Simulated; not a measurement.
An input:

```yaml
crystal:
  lattice:
    - [3.0581158025, 0.0, 0.0]
    - [-1.5290579013, 2.6484059727, 0.0]
    - [0.0, 0.0, 4.9885081726]
  atoms:
    - { symbol: Li, position: [0.3333333333, 0.6666666667, 0.25] }
    - { symbol: Li, position: [0.6666666667, 0.3333333333, 0.75] }
hamiltonian:
  xc: pbe
  pseudopotentials:
    kind: paw
    paw:
      Li: "pseudopotentials/Li.paw"
basis:
  ecutwfc: 420
  fft_grid_basis: typed
kpoints:
  mp_grid: { grid: [19, 19, 11], shift: [0, 0, 0] }
magnetization:
  spin_polarized: false
scf:
  occupations: { method: fermi_dirac, width: 0.1 }
output:
  write_density: true
  write_potential: true
  elf: true
  volumetric_format: npy
```

Terminal output

```
Engine: dft, x86_64-unknown-linux-gnu
Pseudopotentials: kind: paw
Pseudopotential: Li, paw, valence charge 3, recommended cutoff 420 eV (normal) 
Functional definition: PBE
  parameter kappa = 0.804
  parameter beta = 0.06672455060314922
  exchange = pbe_x(kappa = kappa, mu = beta*pi^2/3)
  correlation = pbe_c(beta = beta)
Crystal: 2 atoms, lattice volume = 40.403 Å³
Basis set: ecut = 420 eV, 785 PW (Γ)
Bands: 7, of which v1, the nominal top of the filled ones, is band 3 counted from 1 (2 counted from 0)
Symmetry: 24 space group operations
Space group: P63/mmc (ITA 194), of the structure as read, at distance tolerance 3.4e-5 Å
k-points: 240 of 3971
Non-local potential: Li, projectors of the file, l = 0: 3, l = 1: 2, l = 2: 1
PAW form: soft (Blöchl's): semilocal exchange-correlation on the pseudo side does not see the compensation charge
PAW one-centre angular grid: Li, 110 points (default); XC on 64 Gauss nodes
Initial density: superposition of atomic densities (neutral atoms: chi_scale 0, normalization atom), corrected by the library's trained network
Initial wavefunctions: pseudopotential atomic-orbital guess
Functional: x = pbe(κ = 0.804, μ = 0.2195149727645171), c = pbe(β = 0.06672455060314922)
SCF iter   1: F=—  HF=-409.391979 eV  |F-HF|=—  |Δ(HF+E_count)|=         —  Δρ=1.79e-4  dr2=1.42e-5  ethr=1.77e-3  ⟨swp⟩=4.0  Hψ=11476  notcnv=0
SCF iter   2: F=—  HF=-409.391935 eV  |F-HF|=—  |Δ(HF+E_count)|=   4.43e-5  Δρ=1.21e-4  dr2=7.03e-6  ethr=2.36e-7  ⟨swp⟩=2.5  Hψ=4251  notcnv=0
iter 3 did not close the SCF: its close was put off for the readings that it lacked (scf_convergence_deferred on its scf_iter line)
SCF iter   3: F=-409.391936 eV  HF=-409.391936 eV  |F-HF|=1.04e-7  |Δ(HF+E_count)|=   1.62e-6  Δρ=1.66e-5  dr2=8.01e-8  ethr=1.17e-7  ⟨swp⟩=1.8  Hψ=1934  notcnv=0
iter 4 did not close the SCF: its close was put off for the readings that it lacked (scf_convergence_deferred on its scf_iter line)
SCF iter   4: F=-409.391936 eV  HF=-409.391936 eV  |F-HF|=1.64e-8  |Δ(HF+E_count)|=   8.19e-8  Δρ=5.11e-6  dr2=4.56e-9  ethr=1.33e-9  ⟨swp⟩=1.9  Hψ=2116  notcnv=0
iter 5 did not close the SCF: its close was put off for the readings that it lacked (scf_convergence_deferred on its scf_iter line)
SCF iter   5: F=-409.391936 eV  HF=-409.391936 eV  |F-HF|=2.84e-11  |Δ(HF+E_count)|=   1.55e-8  Δρ=3.10e-7  dr2=1.21e-11  ethr=7.60e-11  ⟨swp⟩=2.0  Hψ=2424  notcnv=0
SCF iter   6: F=-409.391936 eV  HF=-409.391936 eV  |F-HF|=2.84e-13  |Δ(HF+E_count)|=  2.39e-11  Δρ=3.91e-8  dr2=2.22e-13  ethr=1.00e-12  ⟨swp⟩=1.0  Hψ=4455  notcnv=0
SCF 1 converged in 6 iterations: F = -409.391936 eV  dr2 = 2.22e-13
SCF converged after 6 iterations
Free energy (F): -409.391936 eV
Harris-Foulkes:  -409.391936 eV  (|F-HF|=2.84e-13)
Internal energy: -409.359759 eV  (E = F + TS)
E sigma→0 (E₀):  -409.375848 eV
Entropy (-TS):   -0.032177 eV (-16.088 meV/atom)
Fermi energy:    1.021777 eV
--- Per-component energies (eV) ---
  E_band       = -182.532643
  E_kinetic    = 42.445240
  E_local      = -264.145951  (includes V_loc(G=0)·N_el)
  E_nonlocal   = -66.486900
  E_hartree    = 78.431117
  E_xc         = -20.146711
  E_vxc        = -25.934480  (∫ρ·V_xc dr)
  E_paw        = -42.023882  (= ΣΔE_a)
  E_vpaw       = -25.272801  (= ΣTr[D̂ρ^β])
  E_aug_tail   = 0.000015  (compensation charges beyond the density's cutoff)
  E_ewald      = -137.432687
  E_smearing   = -0.032177  (= −TS)
  E_closure    = 0.000000  (closes the sum)
  Σ components = -409.391936   (vs F -409.391936, Δ=0.00e0)
--- Band table (eV; the first three rows and the last of 240) ---
  k-point 0: bands = ["-45.4750", "-45.4567", "-2.5444", "1.0236", "3.9603", "13.5042", "13.5042"]
  k-point 1: bands = ["-45.4747", "-45.4571", "-2.5073", "0.8068", "4.2661", "13.5406", "13.5406"]
  k-point 2: bands = ["-45.4736", "-45.4581", "-2.3959", "0.3246", "5.0147", "13.6479", "13.6479"]
  k-point 239: bands = ["-45.4525", "-45.4523", "2.9156", "3.0859", "3.7976", "4.2094", "7.2781"]
```

Launched by

```sh
dft run input.yaml --threads 1 --pin off --max-ram 3584MiB --backend cpu --events-out ev --progress --plain --runs-dir out
```

On 1 thread of Intel(R) Xeon(R) Platinum 8259CL CPU @ 2.50GHz (Skylake/Cascade Lake) (shared host) this took about 6 s of wall time and 5.5 s of CPU time.
